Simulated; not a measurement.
# AlIr3: from a trial structure to a relaxed crystal

Theory: DFT PBE, scalar-relativistic, plane waves, PAW. Cutoff 420 eV, Γ-centred k mesh, Gaussian smearing, no spin polarisation in the final step.

The start puts AlIr3 on the A15 structure type (Pm-3n, No. 223), with Al in place of Si, Ir in place of Cr, at a guessed volume.

```
Al Ir
1.0
     4.85698    0.00000    0.00000
     0.00000    4.85698    0.00000
     0.00000    0.00000    4.85698
Al Ir
2 6
Direct
  0.00000 0.00000 0.00000
  0.50000 0.50000 0.50000
  0.00000 0.50000 0.25000
  0.00000 0.50000 0.75000
  0.25000 0.00000 0.50000
  0.75000 0.00000 0.50000
  0.50000 0.75000 0.00000
  0.50000 0.25000 0.00000
```

Steps on the 4×4×4 mesh (8 atoms). 4 of 5 steps are shown, and the free energy counts from the last. Trial steps that were taken back and renewals of the plane-wave basis can be among the rows.

```json
{"step": "1", "ΔF (meV/atom)": "26.8", "V (Å³/atom)": "14.32", "P (GPa)": "13.07"}
{"step": "2", "ΔF (meV/atom)": "34.2", "V (Å³/atom)": "15.86", "P (GPa)": "-11.99"}
{"step": "3", "ΔF (meV/atom)": "0.5", "V (Å³/atom)": "15.07", "P (GPa)": "-0.94"}
{"step": "5", "ΔF (meV/atom)": "0.0", "V (Å³/atom)": "15.02", "P (GPa)": "-0.09"}
```

A final relaxation ran on a 8×8×8 mesh. The relaxed crystal, Pm-3n (No. 223):

```cif
data_structure
_symmetry_space_group_name_H-M 'Pm-3n'
_symmetry_Int_Tables_number 223
_cell_length_a 4.9325
_cell_length_b 4.9325
_cell_length_c 4.9325
_cell_angle_alpha 90.000
_cell_angle_beta 90.000
_cell_angle_gamma 90.000
_cell_volume 120.01
loop_
_atom_site_label
_atom_site_type_symbol
_atom_site_symmetry_multiplicity
_atom_site_Wyckoff_symbol
_atom_site_fract_x
_atom_site_fract_y
_atom_site_fract_z
_atom_site_occupancy
Al1 Al 2 a 0.00000 0.00000 0.00000 1
Ir1 Ir 6 c 0.00000 0.50000 0.25000 1
```

For AlIr3, the volume per atom is 15.00 Å³, the density is 16.70 g/cm³ and the energy over the elements is 0.18 eV/atom. The gap on the 8×8×8 mesh is 0 eV (a metal).

Energies over the elements count from the elements' standard structures at the same level, with no empirical corrections.

The final run used a 8×8×8 mesh on its 8-atom cell and 0.10 eV smearing. For metals, differences of a few meV/atom aren't resolved. Spin–orbit coupling is left out.

A structure relaxed within its symmetry needn't be a true minimum.

Cost: 3 runs of about 1.8 core-minutes in all, on Arm Neoverse V1 (shared hosts).